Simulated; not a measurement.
Method: DFT PBE, scalar-relativistic, plane waves, PAW. All cells share a 420 eV cutoff and Γ-centred k meshes spaced at most about 0.3 Å⁻¹ (about 0.25 or finer for metals, 2π included). No spin polarisation.

Temperature and zero-point effects are left out.

Question: Order these relaxed structures of Y2Be2Pb by energy, lowest first, with the energy over the lowest of them.
A.

```
Y Be Pb
1.0
    -1.70288    1.70288    9.46231
     1.70288   -1.70288    9.46231
     1.70288    1.70288   -9.46231
Y Be Pb
2 2 1
Direct
  0.62082 0.62082 0.00000
  0.37918 0.37918 0.00000
  0.25000 0.75000 0.50000
  0.75000 0.25000 0.50000
  0.00000 0.00000 0.00000
```

B.

```
Y Be Pb
1.0
    -2.31358    2.31358    5.35803
     2.31358   -2.31358    5.35803
     2.31358    2.31358   -5.35803
Y Be Pb
2 2 1
Direct
  0.75000 0.25000 0.50000
  0.25000 0.75000 0.50000
  0.40581 0.40581 0.00000
  0.59419 0.59419 0.00000
  0.00000 0.00000 0.00000
```

C.

```
Y Be Pb
1.0
     6.41115   -1.85881    0.00000
     6.41115    1.85881    0.00000
    -5.18325    0.00000    8.99139
Y Be Pb
4 4 2
Direct
  0.64092 0.64092 0.73153
  0.40966 0.40966 0.81293
  0.35908 0.35908 0.26847
  0.59034 0.59034 0.18707
  0.28428 0.28428 0.96977
  0.87827 0.87827 0.01545
  0.71572 0.71572 0.03023
  0.12173 0.12173 0.98455
  0.12535 0.12535 0.46392
  0.87465 0.87465 0.53608
```

Answer: C (0 meV/atom), A (359 meV/atom), B (502 meV/atom). Forms: C C2/m; A I4/mmm; B ThCr2Si2 type, I4/mmm. Counting all near atoms (those within 1.25 times the shortest distance at each site; a plus sign parts nearer from farther groups; a slash parts the counts of unlike sites): C has Y 8/10, Be 3/5, Pb 12; A has Y 4+8, Be 4+4, Pb 12; B has Y 4+8, Be 1, Pb 16. Origin: A and B, invented; C, invented, then shaken at random and relaxed again.

Spin–orbit coupling, which can matter for Pb, is left out. Cells relaxed within their symmetry can be saddle points. Some structure types and database cells were kept out of the candidates from the start, so a known form may be missing.
